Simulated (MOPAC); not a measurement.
# PM7 on HfO2: a test of settings, part 2 of 2

Which settings matter? One reference run, then one change at a time; some changes are unwise on purpose.

MOPAC 23.2.5. Earlier steps stand in the parts before.

## 6. Change: CUTOFP = 40

The input, run.mop:

```
PM7 1SCF CUTOFP=40 GRADIENTS AUX(PRECISION=6) THREADS=1
crystal as a cluster of 4x4x1 conventional cells

Hf -0.000000 1 1.787498 1 9.000000 1
O 1.548018 1 0.893749 1 10.152987 1
O 1.548018 1 0.893749 1 7.847013 1
Hf -1.548018 1 4.468744 1 9.000000 1
O -0.000000 1 3.574995 1 10.152987 1
O -0.000000 1 3.574995 1 7.847013 1
Hf -3.096037 1 7.149991 1 9.000000 1
O -1.548018 1 6.256242 1 10.152987 1
O -1.548018 1 6.256242 1 7.847013 1
Hf -4.644055 1 9.831237 1 9.000000 1
O -3.096037 1 8.937488 1 10.152987 1
O -3.096037 1 8.937488 1 7.847013 1
Hf 3.096037 1 1.787498 1 9.000000 1
O 4.644055 1 0.893749 1 10.152987 1
O 4.644055 1 0.893749 1 7.847013 1
Hf 1.548018 1 4.468744 1 9.000000 1
O 3.096037 1 3.574995 1 10.152987 1
O 3.096037 1 3.574995 1 7.847013 1
Hf -0.000000 1 7.149991 1 9.000000 1
O 1.548018 1 6.256242 1 10.152987 1
O 1.548018 1 6.256242 1 7.847013 1
Hf -1.548018 1 9.831237 1 9.000000 1
O -0.000000 1 8.937488 1 10.152987 1
O -0.000000 1 8.937488 1 7.847013 1
Hf 6.192074 1 1.787498 1 9.000000 1
O 7.740092 1 0.893749 1 10.152987 1
O 7.740092 1 0.893749 1 7.847013 1
Hf 4.644055 1 4.468744 1 9.000000 1
O 6.192074 1 3.574995 1 10.152987 1
O 6.192074 1 3.574995 1 7.847013 1
Hf 3.096037 1 7.149991 1 9.000000 1
O 4.644055 1 6.256242 1 10.152987 1
O 4.644055 1 6.256242 1 7.847013 1
Hf 1.548018 1 9.831237 1 9.000000 1
O 3.096037 1 8.937488 1 10.152987 1
O 3.096037 1 8.937488 1 7.847013 1
Hf 9.288110 1 1.787498 1 9.000000 1
O 10.836129 1 0.893749 1 10.152987 1
O 10.836129 1 0.893749 1 7.847013 1
Hf 7.740092 1 4.468744 1 9.000000 1
O 9.288110 1 3.574995 1 10.152987 1
O 9.288110 1 3.574995 1 7.847013 1
Hf 6.192074 1 7.149991 1 9.000000 1
O 7.740092 1 6.256242 1 10.152987 1
O 7.740092 1 6.256242 1 7.847013 1
Hf 4.644055 1 9.831237 1 9.000000 1
O 6.192074 1 8.937488 1 10.152987 1
O 6.192074 1 8.937488 1 7.847013 1
Tv 12.384147 1 0.000000 1 0.000000 1
Tv -6.192074 1 10.724986 1 0.000000 1
```

Started as:

```console
mopac run.mop
```

Log, shortened:

```text
[...]
           Empirical Formula: O32 Hf16  =    48 atoms
[...]
     SCF FIELD WAS ACHIEVED
[...]
                                                       MOPAC v23.2.5 Linux
          FINAL HEAT OF FORMATION =      -2882.74499 KCAL/MOL =  -12061.40505 KJ/MOL
          GRADIENT NORM           =        405.62416          =       58.54681 PER ATOM
          IONIZATION POTENTIAL    =         12.994221 EV
          HOMO LUMO ENERGIES (EV) =        -12.994 -3.851
          NO. OF FILLED LEVELS    =        128
          MOLECULAR WEIGHT        =       3367.8208         POINT GROUP:  C2v
          SCF CALCULATIONS        =          1
          WALL-CLOCK TIME         =      7.445 SECONDS
          COMPUTATION TIME        =      7.444 SECONDS
[...]
              NET ATOMIC CHARGES AND DIPOLE CONTRIBUTIONS
  ATOM NO.   TYPE          CHARGE      No. of ELECS.   s-Pop       p-Pop       d-Pop
    1         Hf           1.030092        2.9699     0.58324     0.18554     2.20112
    2          O          -0.515133        6.5151     1.86357     4.65156
    3          O          -0.514966        6.5150     1.86363     4.65134
    4         Hf           1.030091        2.9699     0.58324     0.18554     2.20112
    5          O          -0.515043        6.5150     1.86359     4.65145
    6          O          -0.515045        6.5150     1.86361     4.65144
    7         Hf           1.030098        2.9699     0.58324     0.18554     2.20112
    8          O          -0.515157        6.5152     1.86356     4.65159
    9          O          -0.514932        6.5149     1.86364     4.65130
   10         Hf           1.030104        2.9699     0.58324     0.18554     2.20111
   11          O          -0.515048        6.5150     1.86359     4.65145
   12          O          -0.515051        6.5151     1.86361     4.65144
[...]
 * JOB ENDED NORMALLY *
[...]
```

Run time: 7.7 s. Hardware: 1 thread of Arm Neoverse V1, shared host; peak memory 0.025 GiB.

Against the reference run the gap moves by 0.00 eV and the energy by +0.4 meV/atom.

## 7. Change: CHARGE = 2

Changes to run.mop since step 6:

```diff
@@ -1,2 +1,2 @@
-PM7 1SCF CUTOFP=40 GRADIENTS AUX(PRECISION=6) THREADS=1
+PM7 1SCF CHARGE=2 GRADIENTS AUX(PRECISION=6) THREADS=1
 crystal as a cluster of 4x4x1 conventional cells
```

Started as:

```console
mopac run.mop
```

Log:

```text
[... start of the log left out ...]
                              PM7 CALCULATION RESULTS

 *******************************************************************************
 *  PM7        - The PM7 Hamiltonian to be used
 *
 *
 *
 *                 CHARGE ON SYSTEM = +2
 *
 *
 *

          INFINITE SYSTEMS MUST HAVE A ZERO CHARGE ON THE UNIT CELL

          Unit cell has a charge. Correct fault and re-submit
 *
 *  Errors detected in keywords.  Job stopped here to avoid wasting time.
 *
 *******************************************************************************

 ******************************************************************************
 *                                                                            *
 *     Error and normal termination messages reported in this calculation     *
 *                                                                            *
 * Unit cell has a charge. Correct fault and re-submit                        *
 * JOB ENDED NORMALLY                                                         *
 *                                                                            *
 ******************************************************************************

 TOTAL JOB TIME:             0.00 SECONDS

 == MOPAC DONE ==
```

Wall time 0.06 s (1 thread of Arm Neoverse V1, shared host); peak memory 0.014 GiB.

The program refused the job: «Unit cell has a charge. Correct fault and re-submit».

## 8. Change: cluster = 1x1x1

The input, run.mop:

```
PM7 1SCF GRADIENTS AUX(PRECISION=6) THREADS=1
crystal as a cluster of 1x1x1 conventional cells

Hf -0.000000 1 1.787498 1 9.000000 1
O 1.548018 1 0.893749 1 10.152987 1
O 1.548018 1 0.893749 1 7.847013 1
Tv 3.096037 1 0.000000 1 0.000000 1
Tv -1.548018 1 2.681247 1 0.000000 1
```

Started as:

```console
mopac run.mop
```

Log, shortened:

```text
[...]
           Empirical Formula: O2 Hf  =     3 atoms
[...]
     SCF FIELD WAS ACHIEVED
[...]
                                                       MOPAC v23.2.5 Linux
          FINAL HEAT OF FORMATION =        106.05268 KCAL/MOL =     443.72443 KJ/MOL
          GRADIENT NORM           =        388.04213          =       224.03623 PER ATOM
          IONIZATION POTENTIAL    =          7.916695 EV
          HOMO LUMO ENERGIES (EV) =         -7.917 -1.681
          NO. OF FILLED LEVELS    =          8
          MOLECULAR WEIGHT        =        210.4888         POINT GROUP:  C2v
          SCF CALCULATIONS        =          1
          WALL-CLOCK TIME         =      0.062 SECONDS
          COMPUTATION TIME        =      0.061 SECONDS
[...]
                             CARTESIAN COORDINATES
   1   Hf       -0.000000000     1.787498000     9.000000000
   2    O        1.548018000     0.893749000    10.152987000
   3    O        1.548018000     0.893749000     7.847013000
           Empirical Formula: O2 Hf  =     3 atoms
[...]
              NET ATOMIC CHARGES AND DIPOLE CONTRIBUTIONS
  ATOM NO.   TYPE          CHARGE      No. of ELECS.   s-Pop       p-Pop       d-Pop
    1         Hf          -1.178564        5.1786     1.96737     0.01583     3.19536
    2          O           0.589282        5.4107     1.99574     3.41497
    3          O           0.589282        5.4107     1.99574     3.41497
[...]
 * JOB ENDED NORMALLY *
[...]
```

It took 0.12 s on 1 thread of Arm Neoverse V1, shared host; peak memory 0.014 GiB.

Against the reference run the gap moves by -2.91 eV and the energy by +4137.7 meV/atom. One cell at the zone centre alone can't describe the crystal. The state is unphysical (charges of O +0.59, Hf -1.18), so these numbers say nothing of the crystal.

## 9. Change: cluster = 5x5x1

The input, run.mop:

```
PM7 1SCF GRADIENTS AUX(PRECISION=6) THREADS=1
crystal as a cluster of 5x5x1 conventional cells

Hf -0.000000 1 1.787498 1 9.000000 1
O 1.548018 1 0.893749 1 10.152987 1
O 1.548018 1 0.893749 1 7.847013 1
Hf -1.548018 1 4.468744 1 9.000000 1
O -0.000000 1 3.574995 1 10.152987 1
O -0.000000 1 3.574995 1 7.847013 1
Hf -3.096037 1 7.149991 1 9.000000 1
O -1.548018 1 6.256242 1 10.152987 1
O -1.548018 1 6.256242 1 7.847013 1
Hf -4.644055 1 9.831237 1 9.000000 1
O -3.096037 1 8.937488 1 10.152987 1
O -3.096037 1 8.937488 1 7.847013 1
Hf -6.192074 1 12.512484 1 9.000000 1
O -4.644055 1 11.618735 1 10.152987 1
O -4.644055 1 11.618735 1 7.847013 1
Hf 3.096037 1 1.787498 1 9.000000 1
O 4.644055 1 0.893749 1 10.152987 1
O 4.644055 1 0.893749 1 7.847013 1
Hf 1.548018 1 4.468744 1 9.000000 1
O 3.096037 1 3.574995 1 10.152987 1
O 3.096037 1 3.574995 1 7.847013 1
Hf -0.000000 1 7.149991 1 9.000000 1
O 1.548018 1 6.256242 1 10.152987 1
O 1.548018 1 6.256242 1 7.847013 1
Hf -1.548018 1 9.831237 1 9.000000 1
O 0.000000 1 8.937488 1 10.152987 1
O 0.000000 1 8.937488 1 7.847013 1
Hf -3.096037 1 12.512484 1 9.000000 1
O -1.548018 1 11.618735 1 10.152987 1
O -1.548018 1 11.618735 1 7.847013 1
Hf 6.192074 1 1.787498 1 9.000000 1
O 7.740092 1 0.893749 1 10.152987 1
O 7.740092 1 0.893749 1 7.847013 1
Hf 4.644055 1 4.468744 1 9.000000 1
O 6.192074 1 3.574995 1 10.152987 1
O 6.192074 1 3.574995 1 7.847013 1
Hf 3.096037 1 7.149991 1 9.000000 1
O 4.644055 1 6.256242 1 10.152987 1
O 4.644055 1 6.256242 1 7.847013 1
Hf 1.548018 1 9.831237 1 9.000000 1
O 3.096037 1 8.937488 1 10.152987 1
O 3.096037 1 8.937488 1 7.847013 1
Hf -0.000000 1 12.512484 1 9.000000 1
O 1.548018 1 11.618735 1 10.152987 1
O 1.548018 1 11.618735 1 7.847013 1
Hf 9.288110 1 1.787498 1 9.000000 1
O 10.836129 1 0.893749 1 10.152987 1
O 10.836129 1 0.893749 1 7.847013 1
Hf 7.740092 1 4.468744 1 9.000000 1
O 9.288110 1 3.574995 1 10.152987 1
O 9.288110 1 3.574995 1 7.847013 1
Hf 6.192074 1 7.149991 1 9.000000 1
O 7.740092 1 6.256242 1 10.152987 1
O 7.740092 1 6.256242 1 7.847013 1
Hf 4.644055 1 9.831237 1 9.000000 1
O 6.192074 1 8.937488 1 10.152987 1
O 6.192074 1 8.937488 1 7.847013 1
Hf 3.096037 1 12.512484 1 9.000000 1
O 4.644055 1 11.618735 1 10.152987 1
O 4.644055 1 11.618735 1 7.847013 1
Hf 12.384147 1 1.787498 1 9.000000 1
O 13.932166 1 0.893749 1 10.152987 1
O 13.932166 1 0.893749 1 7.847013 1
Hf 10.836129 1 4.468744 1 9.000000 1
O 12.384147 1 3.574995 1 10.152987 1
O 12.384147 1 3.574995 1 7.847013 1
Hf 9.288110 1 7.149991 1 9.000000 1
O 10.836129 1 6.256242 1 10.152987 1
O 10.836129 1 6.256242 1 7.847013 1
Hf 7.740092 1 9.831237 1 9.000000 1
O 9.288110 1 8.937488 1 10.152987 1
O 9.288110 1 8.937488 1 7.847013 1
Hf 6.192074 1 12.512484 1 9.000000 1
O 7.740092 1 11.618735 1 10.152987 1
O 7.740092 1 11.618735 1 7.847013 1
Tv 15.480184 1 0.000000 1 0.000000 1
Tv -7.740092 1 13.406233 1 0.000000 1
```

Started as:

```console
mopac run.mop
```

Log, shortened:

```text
[...]
           Empirical Formula: O50 Hf25  =    75 atoms
[...]
     SCF FIELD WAS ACHIEVED
[...]
                                                       MOPAC v23.2.5 Linux
          FINAL HEAT OF FORMATION =      -4502.29838 KCAL/MOL =  -18837.61643 KJ/MOL
          GRADIENT NORM           =        511.04046          =       59.00987 PER ATOM
          IONIZATION POTENTIAL    =         12.953302 EV
          HOMO LUMO ENERGIES (EV) =        -12.953 -3.840
          NO. OF FILLED LEVELS    =        200
          MOLECULAR WEIGHT        =       5262.2200         POINT GROUP:  C2v
          SCF CALCULATIONS        =          1
          WALL-CLOCK TIME         =     21.594 SECONDS
          COMPUTATION TIME        =     21.592 SECONDS
[...]
              NET ATOMIC CHARGES AND DIPOLE CONTRIBUTIONS
  ATOM NO.   TYPE          CHARGE      No. of ELECS.   s-Pop       p-Pop       d-Pop
    1         Hf           1.037385        2.9626     0.57997     0.18455     2.19809
    2          O          -0.518728        6.5187     1.86369     4.65504
    3          O          -0.518658        6.5187     1.86373     4.65493
    4         Hf           1.037385        2.9626     0.57997     0.18455     2.19809
    5          O          -0.518726        6.5187     1.86369     4.65504
    6          O          -0.518658        6.5187     1.86373     4.65493
    7         Hf           1.037385        2.9626     0.57997     0.18455     2.19809
    8          O          -0.518726        6.5187     1.86369     4.65504
    9          O          -0.518659        6.5187     1.86373     4.65493
   10         Hf           1.037385        2.9626     0.57997     0.18455     2.19809
   11          O          -0.518724        6.5187     1.86369     4.65503
   12          O          -0.518661        6.5187     1.86373     4.65493
[...]
 * JOB ENDED NORMALLY *
[...]
```

Wall time 22 s (1 thread of Arm Neoverse V1, shared host); peak memory 0.046 GiB.

Against the reference run the gap moves by -0.03 eV and the energy by +1.6 meV/atom. Another cluster folds other k-points onto the zone centre, and changes which images the real-space sums reach.

## 10. What moved

This closing draws on all 2 parts.

| change | ends | gap (eV) | energy (meV/atom) | pressure (GPa) | time |
| --- | --- | --- | --- | --- | --- |
| none | converged | 9.15 | 0 | – | 7.3 s |
| method = RM1 | refused | – | – | – | 0.05 s |
| method = PM6-ORG | refused | – | – | – | 0.05 s |
| method = PM6-D3H4 | converged | -2.96 | – | – | 8.2 s |
| CUTOFP = 40 | converged | 0.00 | +0.4 | – | 7.7 s |
| CHARGE = 2 | refused | – | – | – | 0.06 s |
| cluster = 1x1x1 | converged | -2.91 | +4137.7 | – | 0.12 s |
| cluster = 5x5x1 | converged | -0.03 | +1.6 | – | 22 s |

The first row holds values, the others changes from it. Keys are the program's: temperature in eV (tblite) or K (CP2K), cutoffs in Ry, CUTOFP in Å. Among the numerical settings, cluster = 1x1x1 moves the energy most (+4137.7 meV/atom). 3 of the 7 changes gave no result. The changed runs test settings; they are no properties of the crystal.
